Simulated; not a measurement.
Input

```yaml
crystal:
  lattice:
    - [2.5994109322, 0.0, 0.0]
    - [0.0, 2.5994109322, 0.0]
    - [0.0, 0.0, 2.5994109322]
  atoms:
    - { symbol: W, position: [0.0, 0.0, 0.0] }
hamiltonian:
  xc: blyp
  pseudopotentials:
    kind: paw
    paw:
      W: "pseudopotentials/W.paw"
basis:
  ecutwfc: 420
  fft_grid_basis: typed
kpoints:
  mp_grid: { grid: [13, 13, 13], shift: [0, 0, 0] }
magnetization:
  spin_polarized: false
scf:
  occupations: { method: fermi_dirac, width: 0.1 }
  lower_state_search: "off"
output:
  stress: true
```

Output

```
Engine: dft, x86_64-unknown-linux-gnu
Pseudopotentials: kind: paw
Pseudopotential: W, paw, valence charge 14, recommended cutoff 420 eV (normal) 
Functional definition: BLYP
  parameter beta = 0.0042
  parameter a = 0.04918
  parameter b = 0.132
  parameter c = 0.2533
  parameter d = 0.349
  exchange = b88_x(beta = beta)
  correlation = lyp_c(a = a, b = b, c = c, d = d)
Crystal: 1 atoms, lattice volume = 17.564 Å³
Basis set: ecut = 420 eV, 341 PW (Γ), exchange–correlation on 36×36×36 points (8 copies of the dense FFT grid, shifted against one another)
Bands: 11, of which v1, the nominal top of the filled ones, is band 7 counted from 1 (6 counted from 0)
Symmetry: 48 space group operations
Space group: Pm-3m (ITA 221), of the structure as read, at distance tolerance 2.6e-5 Å
k-points: 84 of 2197
Non-local potential: W, projectors of the file, l = 0: 3, l = 1: 2, l = 2: 2, l = 3: 1
PAW form: soft (Blöchl's): semilocal exchange-correlation on the pseudo side does not see the compensation charge
PAW frozen core: W, regenerated for the run's functional, and the local potential with it (the file was generated under x = pbe(κ = 0.804, μ = 0.2195149727645171), c = pbe(β = 0.06672455060314922))
PAW one-centre angular grid: W, 590 points (default); XC on 64 Gauss nodes
Initial density: superposition of atomic densities (neutral atoms: chi_scale 0, normalization atom), corrected by the library's trained network
Initial wavefunctions: pseudopotential atomic-orbital guess
Functional: x = b88, c = lyp
SCF iter   1: F=—  HF=-10407.706404 eV  |F-HF|=—  |Δ(HF+E_count)|=         —  Δρ=7.64e-3  dr2=1.37e-2  ethr=1.77e-3  ⟨swp⟩=5.0  Hψ=5187  notcnv=0
SCF iter   2: F=—  HF=-10407.704119 eV  |F-HF|=—  |Δ(HF+E_count)|=   2.28e-3  Δρ=4.81e-3  dr2=5.44e-3  ethr=9.77e-5  ⟨swp⟩=1.0  Hψ=1596  notcnv=0
SCF iter   3: F=—  HF=-10407.703086 eV  |F-HF|=—  |Δ(HF+E_count)|=   1.03e-3  Δρ=4.82e-4  dr2=2.78e-5  ethr=3.89e-5  ⟨swp⟩=2.0  Hψ=1178  notcnv=0
SCF iter   4: F=—  HF=-10407.703116 eV  |F-HF|=—  |Δ(HF+E_count)|=   2.99e-5  Δρ=9.17e-5  dr2=1.22e-6  ethr=1.99e-7  ⟨swp⟩=2.0  Hψ=1468  notcnv=0
iter 5 did not close the SCF: its close was put off for the readings that it lacked (scf_convergence_deferred on its scf_iter line)
SCF iter   5: F=-10407.703115 eV  HF=-10407.703115 eV  |F-HF|=3.91e-8  |Δ(HF+E_count)|=   4.31e-7  Δρ=1.89e-5  dr2=5.71e-8  ethr=8.73e-9  ⟨swp⟩=2.0  Hψ=1465  notcnv=0
SCF iter   6: F=-10407.703115 eV  HF=-10407.703115 eV  |F-HF|=8.37e-10  |Δ(HF+E_count)|=   1.63e-8  Δρ=3.16e-6  dr2=1.48e-9  ethr=4.08e-10  ⟨swp⟩=1.8  Hψ=3100  notcnv=0
SCF 1 converged in 6 iterations: F = -10407.703115 eV  dr2 = 1.48e-9
SCF converged after 6 iterations
Free energy (F): -10407.703115 eV
Harris-Foulkes:  -10407.703115 eV  (|F-HF|=8.37e-10)
Internal energy: -10407.679720 eV  (E = F + TS)
E sigma→0 (E₀):  -10407.691418 eV
Entropy (-TS):   -0.023396 eV (-23.396 meV/atom)
Fermi energy:    20.572919 eV
--- Per-component energies (eV) ---
  E_band       = -107.758206
  E_kinetic    = 451.102806
  E_local      = -732.329422  (includes V_loc(G=0)·N_el)
  E_nonlocal   = 3.323623
  E_hartree    = 264.273701
  E_xc         = -262.624759
  E_vxc        = -233.230471  (∫ρ·V_xc dr)
  E_paw        = -8591.306785  (= ΣΔE_a)
  E_vpaw       = -125.173236  (= ΣTr[D̂ρ^β])
  E_aug_tail   = -0.000054  (compensation charges beyond the density's cutoff)
  E_ewald      = -1540.308836
  E_core_change = 0.190007  (= ΣΔE_core)
  E_smearing   = -0.023396  (= −TS)
  E_closure    = 0.000000  (closes the sum)
  Σ components = -10407.703115   (vs F -10407.703115, Δ=0.00e0)
--- Stress (GPa, compression-positive) ---
       18.496661       0.000000       0.000000
       -0.000000      18.496661       0.000000
        0.000000       0.000000      18.496661
  P = ⅓ Tr σ = 18.4967 GPa (184.967 kbar)
```

Timing: the BLYP equation of state behind this took 0.84 s of wall time on 2 threads of Intel Xeon Platinum 8259CL (Skylake/Cascade Lake). The host was shared with other jobs. The program was a development build.
